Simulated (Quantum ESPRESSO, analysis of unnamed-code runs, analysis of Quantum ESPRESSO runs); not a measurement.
# Substitutional Se in Si: charge-transition level against experiment (Quantum ESPRESSO), part 5 of 6

How near does this set-up come to the measured charge-transition level? Subject: substitutional Se in Si. Set-up: PBE, GBRV 1.5 PBE, 64-site cell, measured lattice, k: the zone centre alone then 2x2x2 shifted, dielectric constants 11.7 and 11.7 (handbook). The model is a cell of 64 host atoms with 1 Si taken out and 1 Se put in. The level is the Fermi energy at which two charge states have equal formation energy, after a correction for the images of the charge. The measured lattice removes the functional's error in the volume.

Quantum ESPRESSO 7.5; PBE, GBRV 1.5 PBE, 64-site cell, measured lattice, k: the zone centre alone then 2x2x2 shifted, dielectric constants 11.7 and 11.7 (handbook).

So far: The starting structure; Relaxation, charge +2; Single point, charge +2; Relaxation, charge +1; Single point, charge +1.

### 6. Relaxation, charge 0

Level of this step: Quantum ESPRESSO plane-wave DFT, PBE, GBRV 1.5 PBE potentials; relaxation of all atoms of a defect supercell (Quantum ESPRESSO).

pw.in reads:

```
&CONTROL
  calculation = 'relax'
  prefix = 'pwscf'
  outdir = './tmp'
  pseudo_dir = './pseudo'
  tprnfor = .true.
  disk_io = 'low'
  nstep = 70
  forc_conv_thr = 0.00078
  etot_conv_thr = 0.0001
/
&SYSTEM
  ibrav = 0
  nat = 64
  ntyp = 2
  ecutwfc = 45
  ecutrho = 360
  nbnd = 133
  occupations = 'smearing'
  smearing = 'fd'
  degauss = 0.00073499
  nosym = .true.
/
&ELECTRONS
  conv_thr = 6d-08
  electron_maxstep = 100
  mixing_beta = 0.5
/
&IONS
  ion_dynamics = 'bfgs'
/
ATOMIC_SPECIES
Si    28.0850 si_pbe_v1.uspp.F.UPF
Se    78.9710 se_pbe_v1.uspp.F.UPF
CELL_PARAMETERS angstrom
  10.8619200000    0.0000000000    0.0000000000
   0.0000000000   10.8619200000    0.0000000000
   0.0000000000    0.0000000000   10.8619200000
ATOMIC_POSITIONS crystal
Si     0.0029375489   -0.0012579043    0.2533133489
Si    -0.0011417889    0.2477502753   -0.0038503058
[... 1 atom line left out ...]
Si     0.2522911974    0.2473342014    0.2529721591
Si     0.1274888955    0.1282582684    0.3729074218
Si     0.1281866819    0.3767602953    0.1278171291
[... 1 atom line left out ...]
Se     0.3738734004    0.3705467988    0.3752992828
[... 6 atom lines left out ...]
Si     0.3781258026    0.1282775593    0.6241773453
[... 5 atom lines left out ...]
Si     0.1280786771    0.6269802320    0.3722089024
[... 1 atom line left out ...]
Si     0.3775542089    0.6216440845    0.1231551028
[... 3 atom lines left out ...]
Si     0.2535597821    0.4977537350    0.5018633418
[... 3 atom lines left out ...]
Si     0.3714739708    0.6227803550    0.6269570619
[... 10 atom lines left out ...]
Si     0.5026371628    0.2465854666    0.4983949667
[... 3 atom lines left out ...]
Si     0.6223127647    0.3787194451    0.6246335416
[... 2 atom lines left out ...]
Si     0.4998224289    0.5011416171    0.2455441077
[... 14 atom lines left out ...]
Si     0.8780285850    0.8766459306    0.8719490357
K_POINTS gamma
```

On the command line:

```sh
$ OMP_NUM_THREADS=1 mpirun -n 4 pw.x -in pw.in > pw.out
```

The log of the run:

```text
[banner, memory and clock lines left out]
          URL

     gamma-point specific algorithms are used

     bravais-lattice index     =            0
     lattice parameter (alat)  =      20.5261  a.u.
     unit-cell volume          =    8648.0143 (a.u.)^3
     number of atoms/cell      =           64
     number of atomic types    =            2
     number of electrons       =       258.00
     number of Kohn-Sham states=          133
     kinetic-energy cutoff     =      45.0000  Ry
     charge density cutoff     =     360.0000  Ry
     scf convergence threshold =      6.0E-08
     mixing beta               =       0.5000
     number of iterations used =            8  plain     mixing
     energy convergence thresh.=      1.0E-04
     force convergence thresh. =      7.8E-04
     Exchange-correlation= SLA  PW   PBE  PBE
                           (   1   4   3   4   0   0   0)
     nstep                     =           70

     celldm(1)=  20.526054  celldm(2)=   0.000000  celldm(3)=   0.000000
     celldm(4)=   0.000000  celldm(5)=   0.000000  celldm(6)=   0.000000

     crystal axes: (cart. coord. in units of alat)
               a(1) = (   1.000000   0.000000   0.000000 )
               a(2) = (   0.000000   1.000000   0.000000 )
               a(3) = (   0.000000   0.000000   1.000000 )

     reciprocal axes: (cart. coord. in units 2 pi/alat)
               b(1) = (  1.000000  0.000000  0.000000 )
               b(2) = (  0.000000  1.000000  0.000000 )
               b(3) = (  0.000000  0.000000  1.000000 )

     PseudoPot. # 1 for Si read from file:
     si_pbe_v1.uspp.F.UPF
     Pseudo is Ultrasoft + core correction, Zval =  4.0
     Generated by new atomic code, or converted to UPF format
     Using radial grid of  899 points,  6 beta functions with:
                l(1) =   0
                l(2) =   0
                l(3) =   1
                l(4) =   1
                l(5) =   2
                l(6) =   2
     Q(r) pseudized with  8 coefficients,  rinner =    0.900   0.900   0.900
                                                       0.900   0.900

     PseudoPot. # 2 for Se read from file:
     se_pbe_v1.uspp.F.UPF
     Pseudo is Ultrasoft + core correction, Zval =  6.0
     Generated by new atomic code, or converted to UPF format
     Using radial grid of  877 points,  6 beta functions with:
                l(1) =   0
                l(2) =   0
                l(3) =   1
                l(4) =   1
                l(5) =   2
                l(6) =   2
     Q(r) pseudized with  8 coefficients,  rinner =    1.300   1.300   1.300
                                                       1.300   1.300

     atomic species   valence    mass     pseudopotential
     Si                4.00    28.08500     Si( 1.00)
     Se                6.00    78.97100     Se( 1.00)

     No symmetry found

   Cartesian axes

     site n.     atom                  positions (alat units)
         1        Si     tau(   1) = (   0.0029375  -0.0012579   0.2533133  )
         2        Si     tau(   2) = (  -0.0011418   0.2477503  -0.0038503  )
         3        Si     tau(   3) = (   0.2516331  -0.0005723  -0.0042656  )
         4        Si     tau(   4) = (   0.2522912   0.2473342   0.2529722  )
         5        Si     tau(   5) = (   0.1274889   0.1282583   0.3729074  )
         6        Si     tau(   6) = (   0.1281867   0.3767603   0.1278171  )
         7        Si     tau(   7) = (   0.3741122   0.1274760   0.1212223  )
         8        Se     tau(   8) = (   0.3738734   0.3705468   0.3752993  )
         9        Si     tau(   9) = (   0.0011603  -0.0001930   0.7455496  )
        10        Si     tau(  10) = (  -0.0040871   0.2519539   0.4991830  )
        11        Si     tau(  11) = (   0.2492335  -0.0016038   0.5042462  )
        12        Si     tau(  12) = (   0.2504246   0.2498436   0.7545809  )
        13        Si     tau(  13) = (   0.1260628   0.1205217   0.8749304  )
        14        Si     tau(  14) = (   0.1219310   0.3773738   0.6225229  )
        15        Si     tau(  15) = (   0.3781258   0.1282776   0.6241773  )
        16        Si     tau(  16) = (   0.3715872   0.3764209   0.8722571  )
        17        Si     tau(  17) = (   0.0004006   0.4974007   0.2462220  )
[...]
57        Si     tau(  57) = (   0.4964622   0.5010409   0.7472450  )
        58        Si     tau(  58) = (   0.5001853   0.7517881   0.5042377  )
        59        Si     tau(  59) = (   0.7520725   0.5023156   0.4966040  )
        60        Si     tau(  60) = (   0.7498436   0.7526803   0.7462608  )
        61        Si     tau(  61) = (   0.6288923   0.6273768   0.8756251  )
        62        Si     tau(  62) = (   0.6209765   0.8727975   0.6253882  )
        63        Si     tau(  63) = (   0.8748566   0.6250491   0.6296007  )
        64        Si     tau(  64) = (   0.8780286   0.8766459   0.8719490  )

     number of k points=     1  Fermi-Dirac smearing, width (Ry)=  0.0007
                       cart. coord. in units 2pi/alat
        k(    1) = (   0.0000000   0.0000000   0.0000000), wk =   2.0000000

     Dense  grid:   498462 G-vectors     FFT dimensions: ( 125, 125, 125)

     Smooth grid:   175982 G-vectors     FFT dimensions: (  90,  90,  90)

     Initial potential from superposition of free atoms

     starting charge     257.9576, renormalised to     258.0000
     Starting wfcs are  256 randomized atomic wfcs

     Self-consistent Calculation

     iteration #  1     ecut=    45.00 Ry     beta= 0.50
     Davidson diagonalization with overlap
     ethr =  1.00E-02,  avg # of iterations =  2.0

     Threshold (ethr) on eigenvalues was too large:
     Diagonalizing with lowered threshold

     Davidson diagonalization with overlap
     ethr =  7.82E-04,  avg # of iterations =  6.0

     total energy              =    -647.37977372 Ry
     estimated scf accuracy    <       2.23112265 Ry

     iteration #  2     ecut=    45.00 Ry     beta= 0.50
     Davidson diagonalization with overlap
     ethr =  8.65E-04,  avg # of iterations =  4.0

     total energy              =    -647.29200016 Ry
     estimated scf accuracy    <       0.96351930 Ry

     iteration #  3     ecut=    45.00 Ry     beta= 0.50
     Davidson diagonalization with overlap
     ethr =  3.73E-04,  avg # of iterations = 11.0

     total energy              =    -647.39562598 Ry
     estimated scf accuracy    <       0.88708191 Ry

     iteration #  4     ecut=    45.00 Ry     beta= 0.50
     Davidson diagonalization with overlap
     ethr =  3.44E-04,  avg # of iterations =  7.0

[...]
atom    5 type  1   force =     0.00011386   -0.00015094    0.00040817
     atom    6 type  1   force =     0.00002949    0.00048168    0.00037278
     atom    7 type  1   force =     0.00036147    0.00017739   -0.00008952
     atom    8 type  2   force =     0.00031361    0.00048009   -0.00029969
     atom    9 type  1   force =     0.00025559    0.00001746   -0.00019679
     atom   10 type  1   force =     0.00036782    0.00033138    0.00006644
     atom   11 type  1   force =     0.00026545   -0.00029815   -0.00032931
     atom   12 type  1   force =    -0.00013987   -0.00012603    0.00017512
     atom   13 type  1   force =    -0.00001577   -0.00001308    0.00045513
     atom   14 type  1   force =     0.00033473   -0.00031361    0.00010669
     atom   15 type  1   force =    -0.00014196    0.00010469   -0.00048901
     atom   16 type  1   force =     0.00011149   -0.00008645    0.00001977
[...]
Total force =     0.003867     Total SCF correction =     0.000023
     Energy error            =      4.0E-05 Ry
     Gradient error          =      8.9E-04 Ry/Bohr

     number of scf cycles    =  16
     number of bfgs steps    =  15

     energy             old  =    -647.6581050874 Ry
     energy             new  =    -647.6581451598 Ry

     CASE: energy            _new < energy            _old

     new trust radius        =       0.0044838163 bohr
     new conv_thr            =       0.0000000006 Ry

ATOMIC_POSITIONS (crystal)
Si               0.0002223899       -0.0000578507        0.2492608353
Si               0.0005183826        0.2488805551       -0.0002036218
Si               0.2493232499       -0.0002476376       -0.0001402269
Si               0.2386356014        0.2382711659        0.2385611870
Si               0.1233611880        0.1233875387        0.3760663151
Si               0.1237819146        0.3756967224        0.1230986318
Si               0.3759892469        0.1231145574        0.1232600646
Se               0.3750368069        0.3744433057        0.3749367784
Si               0.0002349218        0.0000745219        0.7492980602
Si              -0.0006310179        0.2494715243        0.4999471343
Si               0.2496451029       -0.0001698781        0.5001629455
Si               0.2496260682        0.2497251927        0.7495881638
Si               0.1253018423        0.1247253713        0.8749010146
Si               0.1231758547        0.3736290699        0.6258930685
Si               0.3738212063        0.1233147172        0.6263305199
Si               0.3749667562        0.3749290046        0.8745853229
[...]
NEW-OLD atomic charge density approx. for the potential

     Self-consistent Calculation

     iteration #  1     ecut=    45.00 Ry     beta= 0.50
     Davidson diagonalization with overlap
     ethr =  1.00E-06,  avg # of iterations =  2.0

     Threshold (ethr) on eigenvalues was too large:
     Diagonalizing with lowered threshold

     Davidson diagonalization with overlap
     ethr =  2.18E-09,  avg # of iterations =  8.0

     total energy              =    -647.65817096 Ry
     estimated scf accuracy    <       0.00000952 Ry

     iteration #  2     ecut=    45.00 Ry     beta= 0.50
     Davidson diagonalization with overlap
     ethr =  3.69E-09,  avg # of iterations =  5.0

     total energy              =    -647.65817125 Ry
     estimated scf accuracy    <       0.00000482 Ry

     iteration #  3     ecut=    45.00 Ry     beta= 0.50
     Davidson diagonalization with overlap
     ethr =  1.87E-09,  avg # of iterations =  6.0

     total energy              =    -647.65817209 Ry
     estimated scf accuracy    <       0.00000293 Ry

     iteration #  4     ecut=    45.00 Ry     beta= 0.50
     Davidson diagonalization with overlap
     ethr =  1.14E-09,  avg # of iterations =  5.0

     total energy              =    -647.65817246 Ry
     estimated scf accuracy    <       0.00000026 Ry

     iteration #  5     ecut=    45.00 Ry     beta= 0.50
     Davidson diagonalization with overlap
     ethr =  9.98E-11,  avg # of iterations =  4.0

     total energy              =    -647.65817250 Ry
     estimated scf accuracy    <       0.00000003 Ry

     iteration #  6     ecut=    45.00 Ry     beta= 0.50
     Davidson diagonalization with overlap
     ethr =  1.26E-11,  avg # of iterations =  5.0

     total energy              =    -647.65817251 Ry
     estimated scf accuracy    <          8.0E-09 Ry

     iteration #  7     ecut=    45.00 Ry     beta= 0.50
     Davidson diagonalization with overlap
     ethr =  3.09E-12,  avg # of iterations =  6.0

     total energy              =    -647.65817251 Ry
     estimated scf accuracy    <          2.2E-09 Ry

     iteration #  8     ecut=    45.00 Ry     beta= 0.50
     Davidson diagonalization with overlap
     ethr =  8.56E-13,  avg # of iterations =  6.0

     End of self-consistent calculation

          k = 0.0000 0.0000 0.0000 ( 21934 PWs)   bands (ev):

[...]
2.3809   2.3814   2.3827   2.3832   2.4039   2.4045   2.4615   2.4621
     2.4684   2.4696   2.4703   2.5032   2.5042   2.5045   2.5153   2.5164
     2.5171   2.5575   2.7015   2.7020   2.7022   2.7387   2.7390   3.3111
     3.3112   3.3117   3.3918   3.3919   3.3919   4.1384   4.1397   4.1400
     4.3032   4.3044   4.3046   4.3065   4.3069   4.3074   4.3987   4.3990
     4.3991   4.7329   4.7338   4.7346   4.8415   4.8422   4.8432   4.9161
     4.9172   4.9192   4.9733   4.9733   4.9742   4.9921   4.9922   5.0573
     5.0573   5.0576   5.0784   5.0791   5.0796   6.1882   6.1884   6.1887
     6.3233   6.9397   6.9405   6.9408   7.0274

     the Fermi energy is     6.6551 ev

!    total energy              =    -647.65817251 Ry
     estimated scf accuracy    <          1.7E-10 Ry
     smearing contrib. (-TS)   =      -0.00000000 Ry
     internal energy E=F+TS    =    -647.65817251 Ry

     The total energy is F=E-TS. E is the sum of the following terms:
     one-electron contribution =     163.28847386 Ry
     hartree contribution      =      38.01496956 Ry
     xc contribution           =    -301.69152618 Ry
     ewald contribution        =    -547.27008975 Ry

     convergence has been achieved in   8 iterations

     Forces acting on atoms (cartesian axes, Ry/au):

[...]
atom   57 type  1   force =    -0.00007654   -0.00016960    0.00029984
     atom   58 type  1   force =    -0.00044744   -0.00009916    0.00016259
     atom   59 type  1   force =     0.00017958   -0.00006999    0.00029388
     atom   60 type  1   force =    -0.00006401    0.00000352   -0.00034049
     atom   61 type  1   force =    -0.00025936   -0.00011696    0.00024826
     atom   62 type  1   force =     0.00016355    0.00033768   -0.00036113
     atom   63 type  1   force =     0.00029987   -0.00015075   -0.00019892
     atom   64 type  1   force =     0.00016385   -0.00014240    0.00013039

     Total force =     0.003395     Total SCF correction =     0.000019
     Energy error            =      2.7E-05 Ry
     Gradient error          =      5.9E-04 Ry/Bohr

     bfgs converged in  17 scf cycles and  16 bfgs steps
     (criteria: energy <  1.0E-04 Ry, force <  7.8E-04 Ry/Bohr)

     End of BFGS Geometry Optimization

     Final energy             =    -647.6581725091 Ry

     File ./tmp/pwscf.bfgs deleted, as requested
Begin final coordinates

ATOMIC_POSITIONS (crystal)
[...]
Si               0.5004035577        0.5001966122        0.7496072292
Si               0.5001799401        0.7500729424        0.5000004498
Si               0.7501167128        0.5002840665        0.5000283143
Si               0.7496759463        0.7495827943        0.7493493686
Si               0.6251455994        0.6245875062        0.8750044038
Si               0.6247505104        0.8752747376        0.6247097949
Si               0.8755319281        0.6248617572        0.6246556376
Si               0.8748471490        0.8749921095        0.8745295146
End final coordinates
```

The steps of the relaxation:

```csv
step,energy less that of the first step (eV)
0,0.0000
1,-0.8867
2,-1.3988
3,-1.6297
4,-1.6796
5,-1.7270
6,-1.7468
7,-1.7532
8,-1.7585
9,-1.7618
10,-1.7629
11,-1.7640
12,-1.7653
13,-1.7663
14,-1.7668
15,-1.7673
16,-1.7677
```

The atoms that moved most (Å):

```csv
atom,dx,dy,dz,length
Si27,-0.164,0.144,0.098,0.239
Si4,-0.148,-0.098,-0.157,0.237
Si42,0.097,-0.092,0.140,0.194
Si49,0.126,0.109,-0.077,0.183
Si5,-0.045,-0.053,0.034,0.077
Si15,-0.047,-0.054,0.023,0.075
Si6,-0.048,-0.012,-0.051,0.071
Si23,-0.040,0.049,0.001,0.063
```

Neighbours of Se8 at the end:

```csv
atom,distance (Å)
Si4,2.565
Si27,2.565
Si42,2.566
Si49,2.568
Si15,3.860
Si37,3.861
Si46,3.861
Si5,3.861
Si14,3.862
Si31,3.862
Si38,3.863
Si7,3.863
Si21,3.864
Si6,3.864
Si53,3.865
Si23,3.866
```

From the first step to the last the energy fell by 1.768 eV, and the largest move was 0.24 Å (Si27 and 1 other atom alike). Judged within 0.08 Å, the space group went from P1 to P-43m.

[end of part 5 of 6]

[Logs are printed without paths, hosts, clocks, repeated set-up lines and the standing remarks that a program may print on its own settings, such as how far it seeks lower states.]

[Hosts, paths, dates, database ids (printed as entryN), source tags and the programs' standing remarks are cut or masked in the printed files.]

[For some hosts the program warned that the k-mesh of the response run may be too coarse for force constants and the static dielectric constant; such warnings are not shown here.]
